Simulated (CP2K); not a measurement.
# RuN in CP2K: the effect of functional

Crystal: RuN.

```xyz
2
Lattice="3.4612 0.0000 0.0000 1.7306 2.9975 0.0000 1.7306 0.9992 2.8261" Properties=species:S:1:pos:R:3 pbc="T T T"
Ru    0.0000    0.0000    0.0000
N     1.7306    0.9992    0.7065
```

The cell comes from a database or a generator and needn't be the stable form of this composition.

Alike in all runs:

- Program: CP2K 2026.2
- Task: atomic charges
- Potentials or basis: POTENTIAL_UZH Ru GTH-PBE-q16, N GTH-PBE-q5; TZVP-MOLOPT-PBE-GTH basis
- Density cutoff: 9184 eV
- k mesh: 9 × 9 × 9
- Occupations: fermi-dirac, width 0.05 eV
- Spin: no spin polarisation

```csv
functional,pressure (GPa)
PBE,-33.4
LDA,-42.4
PBEsol,?
PW91,-33.4
RPBE,-30.4
OLYP,-33.9
HLE17,-43.5
```

Q: What does the run with functional PBEsol give?

A: Pressure -39.4 GPa.

Caveats: the basis of atomic orbitals isn't converged, which shifts pressures, moduli and gaps; the pressure on the cell as given is tens of GPa (some runs); the potentials were made for another functional, which shifts forces and pressure (some runs); the potentials were made for a functional far from this one (some runs); the cell as given lies far from equilibrium (some runs).

Timing: 7 timed runs behind this (inputs of 2 atoms) took 55 s to 3 min of wall time each (median 56 s), on one thread of Arm Neoverse V1. Launch command: `OMP_NUM_THREADS=1 cp2k.psmp -i run_charges.inp -o run_charges.out`. The hosts were shared, so the times are rough.
